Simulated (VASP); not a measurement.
RbCl, 2 atoms in the cell. It takes space group I-4m2 (No. 119, tetragonal). The conventional cell has a = 5.425 Å, b = 5.425 Å, c = 7.375 Å, α = 90.00°, β = 90.00°, γ = 90.00°. Around Rb (site symmetry -4m2) lie 4 Cl at 3.28 Å. Cl (site symmetry -4m2) has 4 Rb at 3.28 Å as nearest neighbours. The cell was built by a generator and needn't be a form met in nature. The cell isn't the ideal one: biaxial_xy strain +4.0%.

| Item | Value |
| --- | --- |
| Program | VASP 6.6.1 |
| Task | single point |
| Functional | PBE |
| Potentials or basis | VASP PAW PBE potentials, release 64 (Rb_sv, Cl) |
| Cutoff | 520 eV |
| k mesh | 6 × 6 × 6 |
| Occupations | fermi-dirac, width 0.02 eV |
| Spin | no spin polarisation |
| Dipole correction | no |
| Further INCAR settings | ALGO = Normal; EDIFF = 1e-06; NBANDS = 15 |

Potentials or basis: VASP PAW PBE potentials, release 64 (Rb_sv, Cl).

Run with:

```sh
$ cat potpaw_PBE.64/Rb_sv/POTCAR potpaw_PBE.64/Cl/POTCAR > POTCAR
$ mpirun -np 1 vasp_std > vasp.out
```

Hardware: 1 thread of Intel(R) Xeon(R) Platinum 8559C (Emerald Rapids), with other jobs on the host.

**Question.** Estimate the wall time of this run.

**Answer.** Wall time 35 s on 1 thread of Intel(R) Xeon(R) Platinum 8559C (Emerald Rapids), on a shared host, peak memory 0.25 GiB. Counts: scf iterations 13, k points 30.
